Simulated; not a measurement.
From the elastic tensor of AlPd to moduli and sound speeds

Theory: DFT PBE, scalar-relativistic, plane waves, PAW. Plane waves to 420 eV; Γ-centred k mesh 18×18×18; Fermi-Dirac smearing of 0.15 eV. No spin polarisation.

Space group Pm-3m (No. 221), cubic, a = 3.077 Å. Al is surrounded by 8 Pd at 2.66 Å and 6 Al at 3.08 Å; around Pd lie 8 Al at 2.66 Å and 6 Pd at 3.08 Å.

It was reached by relaxing an invented guess, and it needn't be the stable form of this composition. In a metal, frequencies and elastic constants depend on the k mesh and the smearing, soft modes and shear constants most.

Relaxed-ion constants (GPa, on the Cartesian axes of the calculation):
C11 = 188.2, C12 = 136.9, C13 = 136.9, C22 = 188.2, C23 = 136.9, C33 = 188.2, C44 = 78.8, C55 = 78.8, C66 = 78.8 GPa; the others vanish.

Density 7.606 g/cm³; 2 atoms in 29.13 Å³.

| Property | Result |
| --- | --- |
| Bulk modulus, Voigt / Reuss / Hill | 154.0 / 154.0 / 154.0 GPa |
| Shear modulus, Voigt / Reuss / Hill | 57.5 / 43.1 / 50.3 GPa |
| Young's modulus | 136 GPa |
| Poisson ratio | 0.353 |
| Pugh ratio B/G | 3.06 (over 1.75, the rule of thumb for ductile) |
| Universal anisotropy index | 1.67 |
| Longitudinal and transverse sound speeds | 5391 and 2572 m/s |
| Debye temperature from the mean sound speed | 353 K |

Run time: the PBE elastic-constant run behind this (2 atoms in its input) needed 66 s of wall time on one thread of Intel Xeon 6975P-C (Granite Rapids), with a peak memory of 0.7 GiB. The command was `dft run input.yaml --threads 1 --pin off --max-ram 2560MiB --backend cpu --events-out ev --progress --plain --runs-dir out`. The host was shared with other jobs. The program was a development build.
